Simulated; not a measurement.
# LaSe: the cost of one run

Computed with an electronic-structure code (DFT PBEsol, scalar-relativistic, plane waves, PAW, unless a step's input says otherwise).

## Step 1: The structure to begin with

The structure is cubic, space group Fm-3m (No. 225). The conventional cell has a = 6.048 Å, b = 6.048 Å, c = 6.048 Å, α = 90.00°, β = 90.00°, γ = 90.00°. La (site symmetry m-3m) is surrounded by 6 Se at 3.02 Å. Around Se (site symmetry m-3m) lie 6 La at 3.02 Å.

As a file:

```
CELL_PARAMETERS angstrom
0.00000 3.02400 3.02400
3.02400 0.00000 3.02400
3.02400 3.02400 0.00000
ATOMIC_POSITIONS crystal
La 0.50000 0.50000 0.50000
Se 0.00000 0.00000 0.00000
```

(A quick probe on a coarse mesh, which set the mesh and smearing, is not shown.)

## Step 3: The relaxation

input.yaml reads:

```yaml
crystal:
  lattice:
    - [0.0, 3.0240000793, 3.0240000793]
    - [3.0240000793, 0.0, 3.0240000793]
    - [3.0240000793, 3.0240000793, 0.0]
  atoms:
    - { symbol: La, position: [0.5, 0.5, 0.5] }
    - { symbol: Se, position: [0.0, 0.0, 0.0] }
basis:
  ecutwfc: 420
kpoints:
  mp_grid: { grid: [12, 12, 12] }
hamiltonian:
  xc: pbesol
scf:
  occupations: { method: gaussian, width: 0.1 }
output:
  forces: true
  stress: true
  eigenvalues: true
relax:
  adjacent_minimum: "off"
  f_tol: 0.005
  max_steps: 80
  cell: { stress_tol: 0.05 }
```

Command:

```bash
$ dft run input.yaml --threads 2 --pin off --max-ram 5632MiB --backend cpu --events-out ev --progress --plain --runs-dir out
```

Q: Estimate wall time and peak memory on 2 threads of Arm Neoverse V2, shared host.

About 9.8 s, with a peak of 0.39 GiB.
